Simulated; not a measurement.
**Co, simple cubic: geometry optimisation**

Method: DFT, BLYP, plane waves (420 eV) with PAW, scalar-relativistic. (PAW data from PBE, frozen cores regenerated.)

k-point mesh 14×14×14, Fermi-Dirac smearing 0.05 eV, starting moments 1.70 μB. Cell and atoms relax.

Starting structure:

```yaml
crystal:
  lattice:
    - [2.286848805, 0.0, 0.0]
    - [0.0, 2.286848805, 0.0]
    - [0.0, 0.0, 2.286848805]
  atoms:
    - { symbol: Co, position: [0.0, 0.0, 0.0], spin: 1.7 }
hamiltonian:
  xc: blyp
  pseudopotentials:
    kind: paw
    paw:
      Co: "pseudopotentials/Co.paw"
basis:
  ecutwfc: 420
  fft_grid_basis: typed
kpoints:
  mp_grid: { grid: [14, 14, 14], shift: [0, 0, 0] }
magnetization:
  spin_polarized: true
scf:
  occupations: { method: fermi_dirac, width: 0.05 }
relax:
  max_steps: 60
  f_tol: 0.01
  cell: {}
```

**Question.** The pressure at the start is 16.5 GPa. By how much does the volume change?

**Answer.** From 11.96 to 13.44 Å³ per atom, 12.3 %. The final cell has a = 2.377 Å.

**Question.** How much energy does the relaxation gain?

**Answer.** 73.9 meV per atom.

**Question.** Which magnetic state does it end in?

**Answer.** ferromagnetic, net 1.88 μB per atom; moments 1.90 μB.

The BLYP relaxation behind this needed 15 s (wall time) on 2 threads of Arm Neoverse V1. The host was shared, so the time is rough. The program was a development build.
